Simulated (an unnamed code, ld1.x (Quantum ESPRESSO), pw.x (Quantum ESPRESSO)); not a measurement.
**Equation-of-state test of one TM potential (boron)**

```
Element                 : boron (B)
Generator               : ld1.x (Quantum ESPRESSO) 7.5
Type                    : norm-conserving Troullier–Martins (Kleinman–Bylander form)
Functional              : PBE
Relativity              : scalar-relativistic
Frozen core             : [He]
Valence charge          : 3
Reference configuration : 2s2 2p1
Partial waves           : 2p (bound): rc 3.80 bohr; 3d channel at -0.1 Ry: rc 4.15 bohr; 2s (bound): rc 1.35 bohr
Local potential         : the s channel
Core correction         : none
```

Crystal test: fcc B in pw.x 7.5, no spin, 18³ k-points, Fermi–Dirac smearing 0.01 Ry, cutoffs 70/280 Ry. The lattice is a test structure that the element need not adopt, and mesh and smearing are coarse.

pw.x input:

```
&control
  calculation='scf', prefix='x', pseudo_dir='./', outdir='./tmp', tstress=.true., disk_io='low'
/
&system
  ibrav=0, nat=1, ntyp=1, ecutwfc=70, ecutrho=280, nbnd=8,
  occupations='smearing', smearing='fd', degauss=0.01
/
&electrons
  conv_thr=1e-09, mixing_beta=0.4, electron_maxstep=70
/
ATOMIC_SPECIES
B 1.0 B.UPF
CELL_PARAMETERS angstrom
  0.00000000 1.43403007 1.43403007
  1.43403007 0.00000000 1.43403007
  1.43403007 1.43403007 0.00000000
ATOMIC_POSITIONS crystal
B 0.0000 0.0000 0.0000
K_POINTS automatic
18 18 18 0 0 0
```

```bash
pw.x < B.scf.in > B.scf.out
```

**Question.** How does the run end?

**Answer.** It converges; the pressure is -169.05 GPa against -0.40 GPa from all-electron LAPW. The largest radius (4.15 bohr) exceeds half the bond length (1.92 bohr), so the spheres overlap, which is one possible source of error among others. The pseudo pressure rises with volume over the whole range, a mechanical instability. Atomic configuration tests: 1 of 7 tests not solved or not reliable. A pressure error of this size marks a broken potential; the numbers have no physical meaning. The log shows:

```
Message from routine setup:
     using ibrav=0 with symmetry is DISCOURAGED, use correct ibrav instead
     lattice parameter (alat)  =       3.8324  a.u.
     unit-cell volume          =      39.8017 (a.u.)^3
     number of electrons       =         3.00
     number of Kohn-Sham states=            8
     kinetic-energy cutoff     =      70.0000  Ry
     charge density cutoff     =     280.0000  Ry
     scf convergence threshold =      1.0E-09
     Exchange-correlation= PBE
     number of k points=   195  Fermi-Dirac smearing, width (Ry)=  0.0100
     iteration #  1     ecut=    70.00 Ry     beta= 0.40
     total energy              =      -5.64431335 Ry
     estimated scf accuracy    <       0.00746732 Ry
     iteration #  2     ecut=    70.00 Ry     beta= 0.40
     total energy              =      -5.64457826 Ry
     estimated scf accuracy    <       0.00263020 Ry
     iteration #  3     ecut=    70.00 Ry     beta= 0.40
     total energy              =      -5.64461610 Ry
     estimated scf accuracy    <       0.00000130 Ry
     iteration #  4     ecut=    70.00 Ry     beta= 0.40
     total energy              =      -5.64461640 Ry
     estimated scf accuracy    <       0.00000018 Ry
     iteration #  5     ecut=    70.00 Ry     beta= 0.40
     the Fermi energy is    13.6222 ev
!    total energy              =      -5.64461640 Ry
     estimated scf accuracy    <          9.7E-10 Ry
     smearing contrib. (-TS)   =      -0.00077128 Ry
     The total energy is F=E-TS. E is the sum of the following terms:
     one-electron contribution =       4.15326446 Ry
     hartree contribution      =       0.01086659 Ry
     xc contribution           =      -2.19452330 Ry
     ewald contribution        =      -7.61345288 Ry
     convergence has been achieved in   5 iterations
          total   stress  (Ry/bohr**3)                   (kbar)     P=    -1690.53
```

One of the runs behind this took 2.4 s of wall time on one thread of Intel Xeon Platinum 8488C. The host was shared with other jobs, which can slow a run.
